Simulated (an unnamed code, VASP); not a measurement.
# Li in VASP and in the unnamed code

```
CELL_PARAMETERS angstrom
0.00000 3.09453 3.09453
3.09453 0.00000 3.09453
3.09453 3.09453 0.00000
ATOMIC_POSITIONS crystal
Li 0.25000 0.25000 0.25000
Li 0.75000 0.75000 0.75000
Li 0.50000 0.50000 0.50000
```

Alike in both runs: task relaxation of cell and atoms; functional PBE; k mesh 6 × 6 × 6; occupations gaussian, width 0.1 eV; no spin polarisation.

|  | VASP | unnamed code |
| --- | --- | --- |
| version | VASP 6.6.1 | unnamed code |
| potentials or method | VASP PAW PBE potentials, release 64 (Li_sv) | scalar-relativistic, plane waves, PAW |
| plane-wave cutoff (eV) | 600 | 420 |
| valence electrons in the cell | 9 | 9 |

|  | VASP | unnamed code | unnamed code less VASP |
| --- | --- | --- | --- |
| gap on the k mesh at the Fermi level, each at its own relaxed structure (eV) | none | none | - |
| relaxed volume (Å³/atom) | 24.00 | 24.00 | -0.006 |
| relaxed cell length with the largest relative difference (Å) | 4.670 | 4.669 | -0.0004 |
| energy change over the relaxation (meV/atom) | -36 | -37 | -1.6 |

A gap of «none» marks a metal or a gap that the smearing closes.

Caveats: the cutoff is under 1.25 times the usual one of these potentials, so pressure, stress and relaxed cells hold a basis-set (Pulay) error (VASP); the volume moved by over 15 % (VASP).

How long it took:

- unnamed code: 1.5 s of wall time on 1 thread of an Intel Xeon 6975P-C (Granite Rapids), started by `dft run input.yaml --threads 1 --pin off --max-ram 2560MiB --backend cpu --events-out ev --progress --plain --runs-dir out`.

Each run was timed once on a shared host, so it is rough. The unnamed code's time covers its whole relaxation, of 4 steps. The unnamed code was a development build.
